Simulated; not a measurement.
Method: DFT PBE, scalar-relativistic, plane waves, PAW. All cells share a 420 eV cutoff and Γ-centred k meshes spaced at most about 0.3 Å⁻¹ (about 0.25 or finer for metals, 2π included). No spin polarisation.

Temperature and zero-point effects are left out.

Compare these two cells of Li2B, each relaxed at this level.

1.

```cif
data_structure
_symmetry_space_group_name_H-M 'P4/mmm'
_symmetry_Int_Tables_number 123
_cell_length_a 4.0934
_cell_length_b 4.0934
_cell_length_c 2.1276
_cell_angle_alpha 90.000
_cell_angle_beta 90.000
_cell_angle_gamma 90.000
_cell_volume 35.65
loop_
_atom_site_label
_atom_site_type_symbol
_atom_site_symmetry_multiplicity
_atom_site_Wyckoff_symbol
_atom_site_fract_x
_atom_site_fract_y
_atom_site_fract_z
_atom_site_occupancy
Li1 Li 2 f 0.50000 0.00000 0.00000 1
B1 B 1 b 0.00000 0.00000 0.50000 1
```

2.

```cif
data_structure
_symmetry_space_group_name_H-M 'I4/mcm'
_symmetry_Int_Tables_number 140
_cell_length_a 6.3934
_cell_length_b 6.3934
_cell_length_c 3.2621
_cell_angle_alpha 90.000
_cell_angle_beta 90.000
_cell_angle_gamma 90.000
_cell_volume 133.34
loop_
_atom_site_label
_atom_site_type_symbol
_atom_site_symmetry_multiplicity
_atom_site_Wyckoff_symbol
_atom_site_fract_x
_atom_site_fract_y
_atom_site_fract_z
_atom_site_occupancy
Li1 Li 8 h 0.15854 0.34146 0.50000 1
B1 B 4 a 0.00000 0.00000 0.75000 1
```

Question: Which form is favoured at zero pressure, and by what margin per atom?

Answer: Cell 2 is lower, by 0.41 eV/atom. Cell 1 has space group P4/mmm (No. 123), 11.9 Å³/atom and no gap on its mesh; cell 2 has space group I4/mcm (No. 140), 11.1 Å³/atom and no gap. Counting B atoms around Li (those within 1.25 times the shortest such distance or 1.15 times the sum of covalent radii; the shortest distance is added where it is long for a bond), cell 1 has Li 4 and cell 2 has Li 4 from 2.5 Å. Cell 2 holds B–B chains (shortest 1.63 Å); in cell 1 the shortest B–B distance is 2.13 Å, near bonding range too. The denser one is the lower, and pressure would at first widen the difference. Even the lower one lies +0.04 eV/atom against the reference forms of the elements (uncorrected), so neither is stable at this level. In cell 1, Li is surrounded by 2 Li at 2.13 Å and 4 B at 2.31 Å; B has 2 B at 2.13 Å and 8 Li at 2.31 Å. In cell 2, Li is surrounded by 2 Li at 2.32 Å, 4 B at 2.54 Å, 4 Li at 2.60 Å and 1 Li at 2.87 Å; B has 2 B at 1.63 Å and 8 Li at 2.54 Å. Both come from invented guesses.

Cells relaxed within their symmetry can be saddle points.
